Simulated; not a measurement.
# C(111) with Li on 50 % of the top atoms and H on the rest: bands and core levels, part 3 of 4

What would XPS and angle-resolved spectra of C(111) with Li on 50 % of the top atoms and H on the rest look like?

DFT, PBE, plane-wave PAW, scalar-relativistic; PAW set soft_1.

So far, gap on the k-mesh (eV): step 2 (relaxing the atoms) 0.501.

## Step 3: Bands by layer (continued)

The DOS has structure finer than the step of the table below, so its rows give means over 1 eV, whole bins alone (the curve runs from -22.6 to 6.63 eV). Peaks (eV: height): total -5.1: 13.3, 5.3: 13.6, 6.0: 13.6, 6.5: 16.0; C 2p -6.3: 11.3, -5.1: 11.8, -3.9: 11.2, -3.2: 9.60; C 2s -16.2: 3.39, -15.8: 4.09, -14.9: 5.59, -13.8: 3.17; H 1s -5.5: 1.28, -4.9: 1.44, 4.4: 1.19, 5.3: 1.36; Li 2s -0.2: 1.53, 1.0: 1.51, 1.7: 1.46, 2.3: 0.925.

* holds the states left over by the projection beside any projected weight of its own. DOS against E, zero at the valence-band maximum; means over each step; values in states/eV/cell:

| E (eV) | total | C 2p | C 2s | H 1s | Li 2s | Li 2p* |
| --- | --- | --- | --- | --- | --- | --- |
| -22 | 0 | 0 | 0 | 0 | 0 | 0 |
| -21 | 0.325 | 0.0426 | 0.268 | 0.00814 | 0.00387 | 0 |
| -20 | 1.25 | 0.318 | 0.890 | 0.0224 | 0.00832 | 0 |
| -19 | 2.25 | 0.704 | 1.45 | 0.0590 | 0.0188 | 0 |
| -18 | 2.17 | 0.785 | 1.31 | 0.0542 | 0.0105 | 0 |
| -17 | 3.06 | 1.11 | 1.83 | 0.0882 | 0.0119 | 0 |
| -16 | 4.39 | 1.68 | 2.56 | 0.116 | 0.0102 | 0 |
| -15 | 4.44 | 1.73 | 2.57 | 0.116 | 0.00441 | 0 |
| -14 | 3.30 | 1.36 | 1.81 | 0.114 | 0.00191 | 0 |
| -13 | 2.83 | 1.35 | 1.33 | 0.132 | 9.6e-4 | 0 |
| -12 | 4.38 | 2.78 | 1.36 | 0.194 | 0.00794 | 0.0227 |
| -11 | 5.81 | 3.76 | 1.72 | 0.268 | 0.00876 | 0.0408 |
| -10 | 4.05 | 2.60 | 1.24 | 0.190 | 0.00338 | 0.0226 |
| -9 | 4.77 | 3.39 | 0.958 | 0.375 | 0.0167 | 0.0315 |
| -8 | 7.69 | 6.15 | 0.926 | 0.552 | 0.0172 | 0.0420 |
| -7 | 6.63 | 5.50 | 0.652 | 0.441 | 0.00956 | 0.0284 |
| -6 | 10.1 | 8.71 | 0.660 | 0.649 | 0.0117 | 0.0354 |
| -5 | 10.7 | 9.22 | 0.535 | 0.912 | 0.0280 | 0.0339 |
| -4 | 8.95 | 8.23 | 0.330 | 0.349 | 0.0199 | 0.0233 |
| -3 | 8.16 | 7.44 | 0.218 | 0.461 | 0.0154 | 0.0279 |
| -2 | 3.23 | 3.00 | 0.0845 | 0.124 | 0.00572 | 0.0149 |
| -1 | 1.91 | 1.54 | 0.0473 | 0.00851 | 0.301 | 0.0169 |
| 0 | 3.72 | 2.63 | 0.245 | 0.0414 | 0.676 | 0.126 |
| 1 | 1.98 | 0.701 | 0.0977 | 0.0382 | 0.837 | 0.308 |
| 2 | 1.87 | 0.232 | 0.0901 | 0.117 | 0.754 | 0.677 |
| 3 | 2.95 | 0.317 | 0.136 | 0.393 | 0.111 | 1.99 |
| 4 | 4.48 | 0.442 | 0.235 | 0.586 | 0.0216 | 3.20 |
| 5 | 7.40 | 1.27 | 0.813 | 0.628 | 0.235 | 4.46 |
| 6 | 10.1 | 2.90 | 1.43 | 0.560 | 0.121 | 5.12 |

Simulated valence spectra by photon energy, shown to 13 eV, since a deeper line would dwarf them at some energies; the 100 % can be that line's tail at the edge; this run's widths, added to any smearing of the DOS itself: Gaussian 0.2 eV, Lorentzian 0.2 eV. The intensity by binding energy, zero at the valence-band maximum; values in % of the maximum within 13 eV:

| binding energy (eV) | 21.2 eV | 60 eV | 900 eV | 1486.7 eV | 5414.7 eV |
| --- | --- | --- | --- | --- | --- |
| -1.0 | 1.58 | 2.04 | 1.01 | 0.872 | 0.685 |
| -0.5 | 4.07 | 5.56 | 2.54 | 2.17 | 1.67 |
| 0.0 | 45.3 | 65.1 | 28.4 | 24.2 | 18.6 |
| 0.5 | 27.5 | 37.7 | 16.3 | 13.5 | 9.87 |
| 1.0 | 14.1 | 15.8 | 7.01 | 5.67 | 3.88 |
| 1.5 | 19.2 | 19.9 | 7.57 | 5.77 | 3.40 |
| 2.0 | 32.9 | 33.5 | 14.1 | 11.1 | 7.16 |
| 2.5 | 55.7 | 55.8 | 23.1 | 18.2 | 11.7 |
| 3.0 | 70.2 | 69.7 | 30.2 | 23.9 | 15.6 |
| 3.5 | 67.0 | 64.7 | 27.7 | 21.6 | 13.4 |
| 4.0 | 80.3 | 79.5 | 40.1 | 33.0 | 23.5 |
| 4.5 | 70.2 | 69.9 | 33.3 | 27.2 | 19.0 |
| 5.0 | 99.2 | 99.2 | 51.1 | 43.0 | 32.1 |
| 5.5 | 78.8 | 79.3 | 44.5 | 38.3 | 30.1 |
| 6.0 | 83.8 | 84.9 | 50.7 | 44.1 | 35.2 |
| 6.5 | 81.8 | 84.5 | 51.5 | 45.2 | 36.8 |
| 7.0 | 45.4 | 47.9 | 36.7 | 33.7 | 29.6 |
| 7.5 | 62.6 | 65.1 | 55.4 | 51.4 | 45.9 |
| 8.0 | 54.8 | 59.2 | 47.4 | 43.8 | 39.0 |
| 8.5 | 61.6 | 69.5 | 60.6 | 57.2 | 52.7 |
| 9.0 | 25.5 | 30.5 | 33.8 | 32.8 | 31.5 |
| 9.5 | 23.7 | 30.8 | 43.7 | 43.3 | 42.7 |
| 10.0 | 25.1 | 33.9 | 53.7 | 53.7 | 53.7 |
| 10.5 | 35.6 | 47.1 | 77.5 | 77.8 | 78.3 |
| 11.0 | 37.9 | 57.0 | 89.6 | 89.5 | 89.4 |
| 11.5 | - | 42.2 | 67.8 | 67.8 | 67.6 |
| 12.0 | - | 50.1 | 80.4 | 80.3 | 80.0 |
| 12.5 | - | 22.3 | 43.7 | 44.5 | 45.8 |

Maxima picked by a test of local sharpness, so broad peaks and shoulders can be missing; peaks within 0.45 eV of a curve's cut are left out. Valence peaks, by row, the first 40 of 68 rows:

| photon energy (eV) | binding energy (eV) | height (% of the maximum within 13 eV) | main shell | its share (%) |
| --- | --- | --- | --- | --- |
| 21.2 | 10.24 | 45.38 | C 2p | 88.25 |
| 21.2 | 9.292 | 33.06 | C 2p | 88.14 |
| 21.2 | 8.442 | 62.76 | C 2p | 89.39 |
| 21.2 | 7.692 | 65.79 | C 2p | 92.76 |
| 21.2 | 7.342 | 62.51 | C 2p | 93.07 |
| 21.2 | 6.242 | 94.18 | C 2p | 94.39 |
| 21.2 | 5.042 | 100 | C 2p | 92.66 |
| 21.2 | 3.892 | 82.6 | C 2p | 96.88 |
| 21.2 | 3.192 | 75.15 | C 2p | 95.97 |
| 21.2 | 2.742 | 67.71 | C 2p | 94.36 |
| 21.2 | 1.292 | 21.82 | C 2p | 98.07 |
| 21.2 | 0.1416 | 61.66 | C 2p | 92.89 |
| 60 | 15.84 | 44.99 | C 2s | 61.33 |
| 60 | 14.89 | 56.28 | C 2s | 59.53 |
| 60 | 11.89 | 54.13 | C 2p | 60.95 |
| 60 | 11.14 | 62.45 | C 2p | 64.91 |
| 60 | 10.24 | 60.41 | C 2p | 64.72 |
| 60 | 9.292 | 42.94 | C 2p | 67.6 |
| 60 | 8.442 | 70.8 | C 2p | 80.24 |
| 60 | 7.742 | 70.05 | C 2p | 82.75 |
| 60 | 6.242 | 95.85 | C 2p | 89.02 |
| 60 | 5.042 | 100 | C 2p | 89.74 |
| 60 | 3.892 | 81.09 | C 2p | 93.54 |
| 60 | 3.192 | 74.03 | C 2p | 94.24 |
| 60 | 2.742 | 67.7 | C 2p | 92.47 |
| 60 | 0.1416 | 88.77 | C 2p | 84.03 |
| 900 | 18.64 | 85.94 | C 2s | 96.59 |
| 900 | 18.04 | 66.77 | C 2s | 96.27 |
| 900 | 17.09 | 84.21 | C 2s | 96.03 |
| 900 | 15.84 | 123.3 | C 2s | 95.91 |
| 900 | 14.89 | 151.1 | C 2s | 95.64 |
| 900 | 13.79 | 97.31 | C 2s | 95.21 |
| 900 | 13.09 | 71.51 | C 2s | 94.24 |
| 900 | 11.84 | 89.73 | C 2s | 89.1 |
| 900 | 11.14 | 100 | C 2s | 87.64 |
| 900 | 10.24 | 99.01 | C 2s | 88.06 |
| 900 | 9.292 | 59.97 | C 2s | 85.85 |
| 900 | 8.492 | 61.4 | C 2s | 73.6 |
| 900 | 7.692 | 59.33 | C 2s | 69.9 |
| 900 | 6.242 | 61.23 | C 2s | 57.81 |

The planar mean, electrostatic potential oscillates, so the rows of the table below give means over windows of 1 Å about each position, cut where the curve ends. Its maxima inside the range that stand out by 2 % of the span (Å: eV): 7.4: -0.705, 9.4: -1.37, 11.4: -0.971, 13.6: 0.408. Its minima: 7.0: -1.25, 8.4: -19.4, 10.4: -19.7, 12.5: -20.2, 14.6: -3.08.

From the valence-band maximum. Planar mean, electrostatic potential against z; means over each step:

| z (Å) | planar mean, electrostatic potential (eV) |
| --- | --- |
| 0 | 3.20 |
| 1 | 3.20 |
| 2 | 3.20 |
| 3 | 3.20 |
| 4 | 3.20 |
| 5 | 3.18 |
| 6 | 2.80 |
| 7 | -0.442 |
| 8 | -12.8 |
| 9 | -8.63 |
| 10 | -12.2 |
| 11 | -9.49 |
| 12 | -10.9 |
| 13 | -9.88 |
| 14 | -0.918 |
| 15 | -1.31 |
| 16 | 2.14 |
| 17 | 3.01 |
| 18 | 3.18 |
| 19 | 3.20 |
| 20 | 3.21 |
| 21 | 3.21 |

The intensity has structure finer than the step of the table below, so its rows give means over 1 eV, whole bins alone (the curve runs from -22.6 to 1.43 eV). Peaks (eV: height): C K -6.3: 97.2, -5.1: 99.9, -3.9: 88.3, -3.2: 77.0; C K, E along x -6.3: 91, -5.1: 107, -3.9: 88.9, -3.2: 82.4; C K, E along y -6.4: 97.6, -5.1: 104, -3.9: 88.4, -3.2: 81.1; C K, E along z -6.3: 103, -5.4: 102, -4.9: 104, -0.2: 136.

Shapes are the site's partial DOS without matrix elements, which overweights lines from ligand s bands. Intensity against emission energy less the core level's binding energy, zero at the valence-band maximum; means over each step; values in % of the unpolarised maximum:

| emission energy less the core level's binding energy (eV) | C K | C K, E along x | C K, E along y | C K, E along z |
| --- | --- | --- | --- | --- |
| -22 | 0.0886 | 0.0907 | 0.0908 | 0.0844 |
| -21 | 0.540 | 0.397 | 0.399 | 0.824 |
| -20 | 2.96 | 3.27 | 3.30 | 2.30 |
| -19 | 6.33 | 6.43 | 6.48 | 6.08 |
| -18 | 7.74 | 8.64 | 8.57 | 6.02 |
| -17 | 10.5 | 11.2 | 11.2 | 9.15 |
| -16 | 15.3 | 17.1 | 17.0 | 11.8 |
| -15 | 16.0 | 18.6 | 18.6 | 10.8 |
| -14 | 13.0 | 15.1 | 15.1 | 8.86 |
| -13 | 13.0 | 16.0 | 15.9 | 6.98 |
| -12 | 26.2 | 28.2 | 27.8 | 22.6 |
| -11 | 35.3 | 31.9 | 32.1 | 42.0 |
| -10 | 25.0 | 24.3 | 24.6 | 26.0 |
| -9 | 31.4 | 31.4 | 32.4 | 30.5 |
| -8 | 56.6 | 53.1 | 53.2 | 63.4 |
| -7 | 53.5 | 51.2 | 50.1 | 59.2 |
| -6 | 80.0 | 77.2 | 77.8 | 84.9 |
| -5 | 84.7 | 83.5 | 83.5 | 87.1 |
| -4 | 76.0 | 77.2 | 77.5 | 73.2 |
| -3 | 67.4 | 67.1 | 68.0 | 67.3 |
| -2 | 29.9 | 35.9 | 35.0 | 18.9 |
| -1 | 15.2 | 18.8 | 18.8 | 8.02 |
| 0 | 23.1 | 5.56 | 5.00 | 58.7 |

Recipe: projected DOS times atomic cross section and asymmetry factor (unpolarised light, 45° from the beam), occupied states only, Fermi edge at 20 K, a Lorentzian width of 0.2 eV growing by 0 eV per eV of binding energy, and a resolution of 0.2 eV. Each atom is damped by exp[−depth/(λ cos θ)], θ = 60° from the normal, λ from the universal curve. Curves are cut 10 eV under the photon energy, above any shell that the free atom's threshold puts out of reach, or at the lower edge of the window: 11.2 eV at 21.2 eV, 22.6 eV at 60 eV, 22.6 eV at 900 eV, 22.6 eV at 1486.7 eV and 22.6 eV at 5414.7 eV. A star in tables and legends marks shells that hold the states left over by the projection (0.4 % of the filled ones), a stand-in for orbitals that the files don't project on. Matrix elements of the solid and inelastic losses aren't modelled, nor non-dipole terms, which matter above 3 keV.

Share of each shell in the spectrum's area (%), by photon energy:

| shell | 21.2 eV | 60 eV | 900 eV | 1486.7 eV | 5414.7 eV |
| --- | --- | --- | --- | --- | --- |
| H 1s | 4.4 | 2.3 | 0.3 | 0.2 | 0.1 |
| C 2s | 2.1 | 24.2 | 82.5 | 88.3 | 96.2 |
| C 2p | 92.9 | 72.6 | 16.9 | 11.3 | 3.5 |

Regions along c: top from 12.5 to 18.6 Å, middle from 9.2 to 12.5 Å, bottom from 3.0 to 9.2 Å. The top region's edge passes close to a layer, so the weights are only a guide.

States with weight above 0.08 nearest the zero at K of the zone, within the window kept, -7.7 to 5.8 eV (levels that the program groups as degenerate share a row):

| E (eV) | weight, total | weight, top | weight, middle | weight, bottom |
| --- | --- | --- | --- | --- |
| -5.52 | 0.84 | 0.04 | 0.09 | 0.71 |
| -5.28 | 0.90 | 0.05 | 0.50 | 0.36 |
| -5.21 | 0.24 | 0.03 | 0.12 | 0.09 |
| -4.97 | 0.91 | 0.22 | 0.63 | 0.06 |
| -4.88 | 0.33 | 0.13 | 0.11 | 0.09 |
| -2.62 | 0.15 | 0.11 | 0.04 | 0.00 |
| -0.09 | 0.42 | 0.30 | 0.12 | 0.00 |
| 4.96 | 0.16 | 0.14 | 0.01 | 0.00 |

States with weight above 0.08 nearest the zero at Γ of the zone, within the window kept, -7.7 to 5.8 eV (levels that the program groups as degenerate share a row):

| E (eV) | weight, total | weight, top | weight, middle | weight, bottom |
| --- | --- | --- | --- | --- |
| -2.68 | 0.58 | 0.08 | 0.26 | 0.23 |
| -2.31 | 1.00 | 0.07 | 0.69 | 0.23 |
| -2.30 | 1.00 | 0.07 | 0.69 | 0.23 |
| -1.38 | 1.00 | 0.24 | 0.31 | 0.44 |
| -1.36 | 1.00 | 0.24 | 0.31 | 0.45 |
| -0.83 | 0.73 | 0.65 | 0.05 | 0.03 |
| -0.39 | 1.00 | 0.16 | 0.53 | 0.31 |
| -0.38 | 1.00 | 0.16 | 0.54 | 0.30 |
| 0.50 | 0.85 | 0.50 | 0.24 | 0.10 |
| 2.42 | 0.99 | 0.06 | 0.04 | 0.73 |

States with weight above 0.08 nearest the zero at M of the zone, within the window kept, -7.7 to 5.8 eV (levels that the program groups as degenerate share a row):

| E (eV) | weight, total | weight, top | weight, middle | weight, bottom |
| --- | --- | --- | --- | --- |
| -4.58 | 0.50 | 0.12 | 0.15 | 0.23 |
| -4.51 | 0.50 | 0.12 | 0.15 | 0.23 |
| -4.11 | 0.50 | 0.05 | 0.22 | 0.23 |
| -3.40 | 0.50 | 0.08 | 0.27 | 0.15 |
| -3.33 | 0.50 | 0.08 | 0.28 | 0.14 |
| -3.28 | 0.50 | 0.08 | 0.28 | 0.14 |
| -0.21 | 0.50 | 0.33 | 0.16 | 0.01 |
| 2.69 | 0.50 | 0.46 | 0.04 | 0.00 |
| 4.80 | 0.50 | 0.37 | 0.10 | 0.03 |
| 5.24 | 0.50 | 0.05 | 0.34 | 0.11 |

The largest force component on a free atom is 0.014 eV/Å, so the atoms are at rest for these settings too.

## Step 4: Z+1 stand-in on atom 5

System of this step: Li2H6C23N. The cell holds 32 atoms: 2 Li, 6 H, 1 N and 23 C. Cell: a = 5.044 Å, b = 5.044 Å, c = 21.734 Å, α = 90.0°, β = 90.0°, γ = 60.0°. It derives from C. Regions: ad, 4 atoms (2 Li and 2 H); L1, 4 atoms (1 N and 3 C); L2, 4 atoms (4 C); L3, 4 atoms (4 C); mid, 4 atoms (4 C); rest, 12 atoms (8 C and 4 H). Vacuum lies along c.

An atom with a screened core hole acts much like the next element, so total energies with that element on different sites give core-level shifts.

Contents of input.yaml:

```yaml
crystal:
  lattice:
    - [5.044499777, 0.0, 0.0]
    - [2.5222498885, 4.3686649563, 0.0]
    - [0.0, 0.0, 21.7336689229]
  atoms:
    - { symbol: Li, position: [0.0947378179, -0.1894756358, 0.6720358633] }
    - { symbol: Li, position: [0.5947378179, -0.1894756358, 0.6720358633] }
    - { symbol: H, position: [0.0096763273, 0.4806473455, 0.6372643663] }
    - { symbol: H, position: [0.5096763273, 0.4806473455, 0.6372643663] }
    - { symbol: "N", position: [0.0001891704, -0.0003783409, 0.5853063252] }
    - { symbol: C, position: [0.5001891704, -0.0003783409, 0.5853063252] }
    - { symbol: C, position: [-5.8691e-06, 0.5000117383, 0.5849600758] }
    - { symbol: C, position: [0.4999941309, 0.5000117383, 0.5849600758] }
    - { symbol: C, position: [0.8353988998, 0.3292022003, 0.5640407308] }
    - { symbol: C, position: [0.3353988998, 0.3292022003, 0.5640407308] }
    - { symbol: C, position: [0.8317407646, 0.8365184708, 0.5643598243] }
    - { symbol: C, position: [0.3317407646, 0.8365184708, 0.5643598243] }
    - { symbol: C, position: [0.8331608345, 0.333678331, 0.4915977881] }
    - { symbol: C, position: [0.3331608345, 0.333678331, 0.4915977881] }
    - { symbol: C, position: [0.8334410266, 0.8331179468, 0.4912213244] }
    - { symbol: C, position: [0.3334410266, 0.8331179468, 0.4912213244] }
    - { symbol: C, position: [0.1667251817, 0.1665496366, 0.4682556342] }
    - { symbol: C, position: [0.6667251817, 0.1665496366, 0.4682556342] }
    - { symbol: C, position: [0.1665908758, 0.6668182483, 0.4681147694] }
    - { symbol: C, position: [0.6665908758, 0.6668182483, 0.4681147694] }
    - { symbol: C, position: [0.1666666665, 0.166666667, 0.396842895] }
    - { symbol: C, position: [0.6666666665, 0.166666667, 0.396842895] }
    - { symbol: C, position: [0.1666666665, 0.666666667, 0.396842895] }
    - { symbol: C, position: [0.6666666665, 0.666666667, 0.396842895] }
    - { symbol: C, position: [0.0, 0.0, 0.373153747] }
    - { symbol: C, position: [0.5, 0.0, 0.373153747] }
    - { symbol: C, position: [0.0, 0.5, 0.373153747] }
    - { symbol: C, position: [0.5, 0.5, 0.373153747] }
    - { symbol: H, position: [0.0, 0.0, 0.322080916] }
    - { symbol: H, position: [0.5, 0.0, 0.322080916] }
    - { symbol: H, position: [0.0, 0.5, 0.322080916] }
    - { symbol: H, position: [0.5, 0.5, 0.322080916] }
kpoints:
  mp_grid: { grid: [6, 6, 1] }
scf:
  occupations: { method: fermi_dirac, width: 0.02 }
  n_extra_bands: 25
hamiltonian:
  xc: pbe
  pseudopotentials: { kind: paw, paw: { folder: soft_1 } }
output:
  forces: true
  write_potential: true
  volumetric_format: []
efield:
  axis: 3
  dipole_correction: true
```

The run is started by

```
> dft run input.yaml --threads 4 --pin off --max-ram 11264MiB --backend cpu --events-out ev --progress --plain --runs-dir out
```

Numbers of over 12 decimals in the logs are rounded to 6 here.

The program printed:

```text
[...]
Crystal: 32 atoms, lattice volume = 478.961 Å³
Basis set: ecut = 420 eV, 9439 PW (Γ), exchange–correlation on 72×72×300 points (8 copies of the dense FFT grid, shifted against one another)
Bands: 80, of which v1, the nominal top of the filled ones, is band 55 counted from 1 (54 counted from 0)
Symmetry: 2 space group operations
[...]
k-points: 13 of 36 (time reversal used)
[...]
SCF iter   1: F=—  HF=-6666.954024 eV  |F-HF|=—  |Δ(HF+E_count)|=         —  Δρ=8.46e-2  dr2=3.32e1  ethr=3.10e-3  p=-0.000 e·Å  D=-1.86e-6 V/Å  ΔV_dip=0.00 eV  dr2_dipole=1.27e-2  V_vac-E_F(+/−)=5.11/5.11 eV  ⟨swp⟩=10.6  Hψ=6639  notcnv=0  defer=112
[...]
SCF iter  19: F=-6655.962296 eV  HF=-6655.962296 eV  |F-HF|=6.13e-8  |Δ(HF+E_count)|=   3.51e-8  Δρ=2.66e-6  dr2=7.73e-8  ethr=9.17e-11  p=-0.245 e·Å  D=-9.25e-2 V/Å  ΔV_dip=2.01 eV  dr2_dipole=3.96e-10  V_vac-E_F(+/−)=3.91/1.90 eV  ⟨swp⟩=40.1  Hψ=14314  notcnv=0
[...]
SCF 1 converged in 19 iterations: F = -6655.962296 eV  dr2 = 7.73e-8
[...]
SCF converged after 19 iterations
Free energy (F): -6655.962296 eV
[...]
Internal energy: -6655.960045 eV  (E = F + TS)
E sigma→0 (E₀):  -6655.961170 eV
Entropy (-TS):   -0.002251 eV (-0.070 meV/atom)
Fermi energy:    2.908081 eV
Dipole field:    D = -0.092464 V/Å  (p = -0.244743 e·Å, saw-weighted, corrected)
Work function:   Φ+ = 3.9053 eV   Φ− = 1.8960 eV
[...]
--- Forces (eV/Å), atoms counted from 1 ---
  atom   1  Li     0.00000000     0.46665164     0.10223824
  atom   2  Li     0.00000000     0.21620825     0.59705672
  atom   3  H      0.03099513    -0.03954165    -0.11119859
  atom   4  H     -0.03099513    -0.03954165    -0.11119859
  atom   5  N      0.00000000    -0.22604437     0.90479604
  atom   6  C      0.00000000     0.35929309     1.73763515
  atom   7  C      0.54903860    -0.33920951     0.94258712
  atom   8  C     -0.54903860    -0.33920951     0.94258712
  atom   9  C      0.00000000     0.10779616    -1.09939009
  atom  10  C      0.00000000    -0.08754673    -0.85118429
  atom  11  C     -0.46717494     0.04635504    -1.86320272
  atom  12  C      0.46717494     0.04635504    -1.86320272
  atom  13  C      0.00000000    -0.25826520     0.22528019
  atom  14  C      0.00000000     0.15085437     0.16180380
  atom  15  C      0.39484046    -0.03142714     0.49364646
  atom  16  C     -0.39484046    -0.03142714     0.49364646
  atom  17  C      0.08151487     0.01242654    -0.15325490
  atom  18  C     -0.08151487     0.01242654    -0.15325490
  atom  19  C      0.00000000    -0.04918007    -0.43898468
  atom  20  C      0.00000000     0.03977104     0.06479508
  atom  21  C     -0.02913592     0.03809053    -0.88763369
  atom  22  C      0.02913592     0.03809053    -0.88763369
  atom  23  C      0.00000000    -0.02934621    -0.95166791
  atom  24  C      0.00000000    -0.06063097    -0.92749368
  atom  25  C      0.00000000    -0.01584427     0.80376964
  atom  26  C      0.00000000     0.01478891     0.85731526
  atom  27  C      0.02572287    -0.00044937     0.79450370
  atom  28  C     -0.02572287    -0.00044937     0.79450370
  atom  29  H      0.00000000     0.00596916     0.09295945
  atom  30  H      0.00000000    -0.00534914     0.10543815
  atom  31  H     -0.01005105    -0.00081395     0.09232977
  atom  32  H      0.01005105    -0.00081395     0.09232977
  max |Σ_I F_I| component: 7.86e-5 eV/Å
--- Band table (eV; the first three rows and the last of 13) ---
  k-point 0: bands = [... 51 lower, 0.7998, 0.8005, 0.9842, 2.3799, 3.9614, 4.4817, 5.3093, 5.5450, ... 21 higher]
  k-point 1: bands = [... 51 lower, 0.0833, 0.5370, 1.0520, 2.5188, 4.1152, 4.4736, 5.5027, 5.7325, ... 21 higher]
  k-point 2: bands = [... 51 lower, -0.4952, -0.1225, 1.1544, 2.9020, 4.4565, 4.5723, 4.6846, 5.9950, ... 21 higher]
  k-point 12: bands = [... 51 lower, -1.0150, -0.2042, 1.2555, 3.1739, 3.9049, 5.0170, 5.0688, 5.9576, ... 21 higher]
```

The job ended after 73 s (4 threads of Intel Xeon at 2.50GHz (Skylake/Cascade Lake), shared host; peak memory 1.3 GiB).

This run has no spin polarisation although its electron count is odd.

Numbers from this step:

```yaml
free_energy: -6655.9623 eV
energy_at_zero_smearing: -6655.9612 eV
smearing_term_ts: 0.002251 eV
fermi_energy: 2.908 eV
symmetry_operations: 2
```

## Step 5: Z+1 stand-in on atom 8

System of this step: Li2H6C23N. The cell holds 32 atoms: 2 Li, 6 H, 23 C and 1 N. Cell: a = 5.044 Å, b = 5.044 Å, c = 21.734 Å, α = 90.0°, β = 90.0°, γ = 60.0°. It derives from C. Regions: ad, 4 atoms (2 Li and 2 H); L1, 4 atoms (3 C and 1 N); L2, 4 atoms (4 C); L3, 4 atoms (4 C); mid, 4 atoms (4 C); rest, 12 atoms (8 C and 4 H). Vacuum lies along c.

The same swap on atom 8.

input.yaml, as its differences from that of step 4:

```diff
@@ -10,6 +10,6 @@
     - { symbol: H, position: [0.5096763273, 0.4806473455, 0.6372643663] }
-    - { symbol: "N", position: [0.0001891704, -0.0003783409, 0.5853063252] }
+    - { symbol: C, position: [0.0001891704, -0.0003783409, 0.5853063252] }
     - { symbol: C, position: [0.5001891704, -0.0003783409, 0.5853063252] }
     - { symbol: C, position: [-5.8691e-06, 0.5000117383, 0.5849600758] }
-    - { symbol: C, position: [0.4999941309, 0.5000117383, 0.5849600758] }
+    - { symbol: "N", position: [0.4999941309, 0.5000117383, 0.5849600758] }
     - { symbol: C, position: [0.8353988998, 0.3292022003, 0.5640407308] }
```

The program printed:

```text
[...]
Crystal: 32 atoms, lattice volume = 478.961 Å³
Basis set: ecut = 420 eV, 9439 PW (Γ), exchange–correlation on 72×72×300 points (8 copies of the dense FFT grid, shifted against one another)
Bands: 80, of which v1, the nominal top of the filled ones, is band 55 counted from 1 (54 counted from 0)
Symmetry: 2 space group operations
[...]
k-point 0: bands = [... 51 lower, 0.8887, 0.9177, 1.2474, 2.4429, 4.0224, 4.1743, 5.1050, 5.5643, ... 21 higher]
  k-point 1: bands = [... 51 lower, 0.6335, 0.9777, 1.2888, 2.5435, 4.0861, 4.2220, 5.2481, 5.5413, ... 21 higher]
  k-point 2: bands = [... 51 lower, -0.0088, 1.2043, 1.3566, 2.7250, 3.9597, 4.6669, 4.7359, 5.7675, ... 21 higher]
  k-point 12: bands = [... 51 lower, -0.7940, 1.1425, 1.4026, 2.9542, 3.7236, 4.9132, 5.1596, 6.0532, ... 21 higher]
[key lines of the parts left out:]
SCF converged after 20 iterations
Free energy (F): -6653.906017 eV
Fermi energy:    2.785862 eV
Dipole field:    D = -0.073686 V/Å  (p = -0.195039 e·Å, saw-weighted, corrected)
Work function:   Φ+ = 3.7241 eV   Φ− = 2.1229 eV
```

Elapsed: 70 s, on 4 threads; peak memory 1.3 GiB; 4.3 min of CPU time.

Numbers from this step:

| Property | Result |
| --- | --- |
| free energy | -6653.9060 eV |
| energy at zero smearing | -6653.9038 eV |
| smearing term TS | 0.004512 eV |
| Fermi energy | 2.786 eV |

(Continued in part 4 of 4.)

[Logs are printed without paths, hosts, clocks, repeated set-up lines and the standing remarks that a program may print on its own settings, such as how far it seeks lower states.]

[Hosts, paths, dates, database ids (printed as entryN), source tags and the programs' standing remarks are cut or masked in the printed files.]

[Maps of the electrostatic potential energy from the program leave out the sawtooth potential of an applied field or a dipole correction, so their vacuum need not be flat; work functions include it.]
